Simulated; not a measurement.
# LaBi: settings compared

input.yaml:

```yaml
crystal:
  lattice:
    - [-3.30852156, 0.03959332, 3.24722992]
    - [3.30002969, -6.54731669, 3.15955242]
    - [3.57908959, 6.90556222, 3.59698359]
  atoms:
    - { symbol: La, position: [0.035412, 0.982755, 0.971062] }
    - { symbol: La, position: [0.961795, 0.494022, 0.513109] }
    - { symbol: La, position: [0.492934, 0.011494, 0.497022] }
    - { symbol: La, position: [0.537888, 0.49499, 0.991958] }
    - { symbol: Bi, position: [0.004635, 0.219537, 0.742701] }
    - { symbol: Bi, position: [0.017933, 0.719041, 0.243317] }
    - { symbol: Bi, position: [0.516067, 0.213944, 0.248074] }
    - { symbol: Bi, position: [0.55583, 0.735364, 0.74014] }
kpoints:
  mp_grid: { grid: [4, 3, 3], shift: [0.0, 0.5, 0.0] }
magnetization:
  spin_polarized: false
scf:
  occupations: { method: fermi_dirac, width: 0.0588 }
hamiltonian:
  pseudopotentials: { kind: paw }
  xc: r2scan
basis:
  ecutwfc: 500
output:
  forces: true
  stress: true
  eigenvalues: true
```

Launch command:

```bash
dft run input.yaml --threads 1 --pin off --max-ram 2560MiB --backend cpu --events-out ev --progress --plain --runs-dir out
```

Origin of the cell: a known structure type with other elements, at an estimated volume, so it need not be a known compound.

Output of this run (shortened):

```
Pseudopotentials: kind: paw
Pseudopotential: La, paw, valence charge 11, recommended cutoff 500 eV (meta_gga), La.paw
Pseudopotential: Bi, paw, valence charge 15, recommended cutoff 500 eV (meta_gga), Bi.paw
Functional definition: r2SCAN
  exchange = r2scan_x(k0 = k0, k1 = k1, a1 = a1)
  correlation = r2scan_c
Crystal: 8 atoms, lattice volume = 300.176 Å³
Basis set: ecut = 500 eV, 7633 PW (Γ), exchange–correlation on 144×240×256 points (64 copies of the dense FFT grid, shifted against one another)
Bands: 63, of which v1, the nominal top of the filled ones, is band 52 counted from 1 (51 counted from 0)
Symmetry: 1 space group operations
Space group: P1 (ITA 1), of the structure as read, at distance tolerance 6.7e-5 Å
[… 7 lines left out …]
Initial density: superposition of atomic densities (neutral atoms: chi_scale 0, normalization atom), corrected by the library's trained network
Functional: x = r2scan, c = r2scan; τ floored in thin density (d = 2e-4 eV/Å³)
SCF iter   1: F=—  HF=-74712.360153 eV  Δρ=8.16e-3  dr2=4.69e-1  dr2_τ=2.37e-2
SCF iter   2: F=—  HF=-74712.417220 eV  Δρ=3.49e-3  dr2=8.62e-2  dr2_τ=2.95e-3  defer=61
SCF iter   3: F=—  HF=-74712.404309 eV  Δρ=8.27e-4  dr2=1.81e-3  dr2_τ=1.72e-4  defer=61
SCF iter   4: F=—  HF=-74712.405541 eV  Δρ=3.20e-4  dr2=6.16e-4  dr2_τ=1.08e-5  defer=38
SCF iter   5: F=—  HF=-74712.405605 eV  Δρ=8.99e-5  dr2=7.03e-5  dr2_τ=1.32e-6  defer=29
SCF iter   6: F=—  HF=-74712.405717 eV  Δρ=2.90e-5  dr2=8.74e-6  dr2_τ=1.64e-7  defer=19
SCF iter   7: F=—  HF=-74712.405717 eV  Δρ=1.10e-5  dr2=1.16e-6  dr2_τ=1.61e-8  defer=17
SCF iter   8: F=—  HF=-74712.405717 eV  Δρ=4.62e-6  dr2=1.35e-7  dr2_τ=1.89e-9  defer=17
SCF iter   9: F=-74712.405717 eV  HF=-74712.405717 eV  Δρ=1.44e-6  dr2=1.29e-8  dr2_τ=3.48e-10
SCF 1 converged in 9 iterations: F = -74712.405717 eV  dr2 = 1.29e-8
SCF converged after 9 iterations
Free energy (F): -74712.405717 eV
Harris-Foulkes:  -74712.405717 eV  (|F-HF|=4.64e-9)
Internal energy: -74712.403355 eV  (E = F + TS)
E sigma→0 (E₀):  -74712.404536 eV
Entropy (-TS):   -0.002362 eV (-0.295 meV/atom)
Fermi energy:    9.699397 eV
--- Per-component energies (eV) ---
  E_band       = -707.129215
  E_kinetic    = 1975.536140
  E_local      = -8069.220628  (includes V_loc(G=0)·N_el)
  E_nonlocal   = 2611.188140
  E_hartree    = 2700.581263
  E_xc         = -1087.727075
  E_vxc        = -1260.728142  (∫ρ·V_xc dr)
  E_paw        = -64510.421524  (= ΣΔE_a)
  E_vpaw       = -1440.267888  (= ΣTr[D̂ρ^β])
  E_aug_tail   = -0.001116  (compensation charges beyond the density's cutoff)
  E_vtau       = 75.206254  (kinetic-family band-sum trace: ∫τ·v_τ [+ j·A + Jᵃ·Aᵃ] dr)
  E_ewald      = -8336.114794
  E_core_change = 3.776238  (= ΣΔE_core)
  E_smearing   = -0.002362  (= −TS)
  Σ components = -74712.405717   (vs F -74712.405717, Δ=0.00e0)
--- Forces (eV/Å), atoms counted from 1 ---
  atom   1  La     0.497853     0.940826     0.682971
[… 2 lines left out …]
  atom   4  La     0.335759     0.586115    -0.182140
  atom   5  Bi     0.359180    -0.625859     0.465080
  atom   6  Bi     0.131861    -0.190337     0.252245
  atom   7  Bi    -0.011287    -1.104599     0.050326
  atom   8  Bi     1.479857     0.007152    -0.624228
  max |Σ_I F_I| component: 1.48e-5 eV/Å
--- Stress (GPa, compression-positive) ---
        0.772882      -0.579151      -0.670347
       -0.579151       0.266052      -1.185876
       -0.670347      -1.185876       0.756660
  P = ⅓ Tr σ = 0.5985 GPa (5.985 kbar)
```

The same input was run again with these changes:

1. `scf.algorithm` default → direct_min
2. `scf.occupations.width` 0.0588 → 0.025
3. `scf.occupations.method` fermi_dirac → methfessel_paxton; `scf.occupations.width` 0.0588 → 0.3; `basis.ecutrho_ratio` default → 6
4. `crystal.lattice` scaled; `scf.max_iter` default → 60

```csv
run,end,SCF iterations,P (GPa),max force component (eV/Å),moment (μB),ΔE(σ→0) (meV/atom)
base,converged,9,0.60,1.965,–,0
1,converged,9,0.60,1.965,–,0.00
2,converged,9,0.60,1.964,–,-0.09
3,converged,9,0.60,1.968,–,0.03
4,converged,8,130.37,10.836,–,–
```

Energies are compared only where functional, datasets, charge and starting cell are the same.

Not properties of the system: run 4 (a lattice far too small).

Caveats of the base run: no spin-orbit coupling, though heavy elements are present.

Run 3: the k mesh is coarse if the cell is a metal; wide smearing.
Run 4: the k mesh is coarse if the cell is a metal.

Time of the base run: 55 s on 1 thread of Intel(R) Xeon(R) 6975P-C (Granite Rapids), with other jobs on the host, peak memory 1.2 GiB, from the program's own first density.
